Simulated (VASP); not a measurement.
## WSe2: phonons with PBE+D3(BJ)

The system is WSe2, a slab with vacuum.

```
Se W
1.0
     3.28701    0.00000    0.00000
     1.64350    2.84663    0.00000
     0.00000    0.00000   26.18384
Se W
4 2
Direct
  0.00000 0.00000 0.31359
  0.00000 0.00000 0.44230
  0.66667 0.66667 0.55813
  0.66667 0.66667 0.68687
  0.33333 0.33333 0.37801
  0.00000 0.00000 0.62249
```

The cell was built by a generator and needn't be a form met in nature.

```yaml
Program: VASP 6.6.1
Task: phonons
Functional: PBE
Dispersion: D3(BJ)
Potentials_or_basis: VASP PAW PBE potentials, release 64 (Se, W_sv)
Cutoff: 600 eV
k_mesh: 12 × 12 × 1
Occupations: gaussian, width 0.05 eV
Spin: no spin polarisation
Dipole_correction: yes
Further_INCAR_settings: ALGO = Normal; EDIFF = 1e-08; IBRION = 6; POTIM = 0.015; NSW = 1
```

* Highest phonon frequency at Γ, LO-TO splitting left out: 305 cm⁻¹
* Dispersion energy per atom: -0.403 eV

Phonon frequencies in cm⁻¹ (negative: imaginary):
| q point | frequencies |
| --- | --- |
| (0.000, 0.000, 0.000) | 0 0 0 18 18 29 170 170 172 172 242 242 243 243 245 248 303 305 |

Wall time 94 min on 1 thread of Intel(R) Xeon(R) 6975P-C (Granite Rapids), with other jobs on the host, peak memory 1.1 GiB.

The run has no spin-orbit coupling, so splittings on W are missing.
